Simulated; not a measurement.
Computed with DFT PBE, scalar-relativistic, plane waves, PAW. All cells share a 420 eV cutoff and Γ-centred k meshes spaced about 0.3 Å⁻¹ or finer (0.25 for metals, 2π included). No spin polarisation.

Temperature and zero-point effects are left out.

Two forms of Si2P3 were relaxed alike.

A.

Space group R-3m:H (No. 166). a = 3.507 Å, b = 3.507 Å, c = 21.862 Å, α = 90.00°, β = 90.00°, γ = 120.00°
```tsv
atom	site	symmetry	x	y	z
Si	6c	3m	0.6667	0.3333	0.7360
P	6c	3m	0.0000	0.0000	0.7919
P	3a	-3m	0.0000	0.0000	0.0000
```

B.

Space group P-3m1 (No. 164). a = 3.517 Å, b = 3.517 Å, c = 22.422 Å, α = 90.00°, β = 90.00°, γ = 120.00°
| atom | site | symmetry | x | y | z |
| --- | --- | --- | --- | --- | --- |
| Si | 2d | 3m. | 0.6667 | 0.3333 | 0.8738 |
| Si | 2d | 3m. | 0.3333 | 0.6667 | 0.0215 |
| P | 2d | 3m. | 0.6667 | 0.3333 | 0.6425 |
| P | 2d | 3m. | 0.3333 | 0.6667 | 0.5891 |
| P | 2c | 3m. | 0.0000 | 0.0000 | 0.8283 |

Problem. Which form is favoured at zero pressure, and by what margin per atom?

Solution. B is lower, by 31 meV/atom. A has the tetradymite type, space group R-3m (No. 166), 15.5 Å³/atom and no gap on its mesh; B has space group P-3m1 (No. 164), 24.0 Å³/atom and a gap of 0.15 eV. Counting P atoms around Si (those within 1.25 times the shortest such distance or 1.15 times the sum of covalent radii; a plus sign parts nearer from farther groups; the shortest distance is added where it is long for a bond; a slash parts the counts of unlike sites), A has Si 6 and B has Si 3/3+3 from 3.9 Å. B holds Si–Si nets (shortest 2.25 Å) and P–P nets (shortest 2.36 Å); in A the shortest Si–Si distance is 3.51 Å and the shortest P–P distance is 2.72 Å, near bonding range too. Even the lower one lies +0.04 eV/atom against the reference forms of the elements (uncorrected), so neither is stable at this level. In A, Si is surrounded by 3 P at 2.37 Å and 3 P at 2.53 Å; P on a site of symmetry 3m has 3 Si at 2.37 Å and 3 P at 2.72 Å; P on a site of symmetry -3m is surrounded by 6 Si at 2.53 Å. In B, Si on its first site is surrounded by 3 P at 2.27 Å and 1 Si at 2.35 Å; Si on its second site has 4 Si at 2.25–2.35 Å; P on its first site is surrounded by 3 P at 2.36 Å; 2 more sites not described. Both come from trial cells of a structure search, whose lowest cell (P-3m1, 24.2 Å³/atom) lies 137 meV/atom below the lower of the two.

No dispersion correction is applied, so the spacing and binding between layers, chains or molecules are poorly described (P-3m1), and this can change margins and order among such cells. Kohn–Sham gaps at this level usually fall short of measured ones. In R-3m an odd number of electrons in the primitive cell allows no gap without spin; a larger cell or a magnetic state could open one. Small gaps are read on the mesh alone, and bands can cross between its points. Cells relaxed within their symmetry can be saddle points. Some structure types and database cells were kept out of the candidates from the start, so a known form may be missing.

B is less a silicon phosphide in the usual sense than a stack of P-capped silicon slabs and separate buckled phosphorus layers. This lets Si form four bonds and P three, satisfying the octet rule and fitting the small gap. The shared in-plane lattice has a cost: the P–P bonds, at 2.36 Å, are stretched, while the Si–Si bonds of 2.25 Å are shorter than in bulk silicon. This strain probably contributes to B lying above the elements.

A instead forces small, sp³-favouring Si into sixfold coordination with three long, weak Si–P contacts. It also has too few electrons to fill the valence shells as in the tetradymite chalcogenides; the P–P contacts of 2.72 Å suggest partial bonding that offsets some of this deficit. Its much denser packing should favour A over B under compression.

B's segregation does not show that Si and P prefer to separate at this composition, since the search's lowest cell appears to lie below the elements.

Cost: 3 of the runs behind this (PBE cell relaxation; inputs of 5 to 10 atoms) needed 87 s to 3.3 min of wall time each, on one thread of Intel Xeon at 2.5 GHz (Skylake/Cascade Lake). Launch command: `dft run input.yaml --threads 1 --pin off --max-ram 2560MiB --backend cpu --events-out ev --progress --plain --runs-dir out`. The hosts were shared, so the times are rough. The program was a development build.
